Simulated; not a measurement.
**AlB2-type ThSi2: a workflow**

**The experiment.** The Crystallography Open Database holds a cell as deposited of hexagonal ThSi2 (space group P6/mmm), temperature not stated (1961): a, c = 4.136, 4.126 Å, 20.38 Å³/atom.

Level of theory: DFT, r²SCAN, scalar-relativistic, no spin polarisation; plane waves to 500 eV with PAW datasets, Γ-centred 10×10×8 mesh, 0.05 eV Gaussian smearing. The datasets are the program's generated set soft_2.

The start was a prototype's sites filled with these elements; the Crystallography Open Database holds the compound in this structure.

The start, 8 % over the database's volume:

```cif
data_structure
_symmetry_space_group_name_H-M 'P 1'
_symmetry_Int_Tables_number 1
_cell_length_a 4.1291
_cell_length_b 4.1291
_cell_length_c 4.4709
_cell_angle_alpha 90.000
_cell_angle_beta 90.000
_cell_angle_gamma 120.000
_cell_volume 66.02
loop_
_atom_site_label
_atom_site_type_symbol
_atom_site_fract_x
_atom_site_fract_y
_atom_site_fract_z
_atom_site_occupancy
Th1 Th 0.00000 0.00000 0.00000 1
Si1 Si 0.33333 0.66667 0.50000 1
Si2 Si 0.66667 0.33333 0.50000 1
```

The first steps of the search for zero pressure:

```
run        level  k-mesh                                   kind  V (Å³/atom)  P (GPa)  gap on the mesh (eV)
  1  PBE, 420 eV   6×6×4                             fixed cell        22.01     -7.1                 metal
  2  PBE, 420 eV   6×6×4  shape and atoms relaxed, volume fixed        22.01     -7.3                 metal
```

(1) At which volume does r²SCAN reach zero pressure?

Answer:

(1) 20.41 Å³/atom, about 7.3 % under the start.

The steps that followed:

```
run        level   k-mesh                                   kind  V (Å³/atom)  P (GPa)  E − E(final) (meV/atom)  gap on the mesh (eV)
  3  PBE, 420 eV    6×6×4  shape and atoms relaxed, volume fixed        20.93     -2.8                        –                 metal
  4  PBE, 420 eV    6×6×4  shape and atoms relaxed, volume fixed        20.38      0.0                        –                 metal
  5       r²SCAN  10×10×8  shape and atoms relaxed, volume fixed        20.38      0.2                      0.0                 metal
  6       r²SCAN  10×10×8  shape and atoms relaxed, volume fixed        20.46     -0.3                      0.1                 metal
  7       r²SCAN  10×10×8  shape and atoms relaxed, volume fixed        20.41      0.0                      0.0                 metal
```

The cell is relaxed to zero pressure at this level.

The final structure (symmetry read at 0.01 Å). The structure is hexagonal, space group P6/mmm (No. 191). Conventional cell: a = 4.112 Å, b = 4.112 Å, c = 4.181 Å, α = 90.00°, β = 90.00°, γ = 120.00°. Around Th (site symmetry 6/mmm) lie 12 Si at 3.16 Å. Around Si (site symmetry -6m2) lie 3 Si at 2.37 Å. (Shells end 15 % past the nearest neighbour.)

| atom | site | symmetry | x | y | z |
| --- | --- | --- | --- | --- | --- |
| Th | 1a | 6/mmm | 0.0000 | 0.0000 | 0.0000 |
| Si | 2d | -6m2 | 0.3333 | 0.6667 | 0.5000 |

- At the final geometry the gap, band path included, is zero (metallic).
- The equation of state gives B0 = 116 GPa.
- Against the elements' standard states, run alike and uncorrected, the formation energy is -0.62 eV/atom.
- The runs in the table took roughly 1.7 core-minutes.

**Against experiment.** r²SCAN gives 4.112, 4.181 Å and 20.41 Å³/atom, +0.2 % in volume (+0.1 % in length) from the database's cell. The axes miss by −0.6 %, +1.3 %, so errors cancel in the volume. 

For elements this heavy, spin–orbit coupling would shift levels and gaps; it isn't included here.
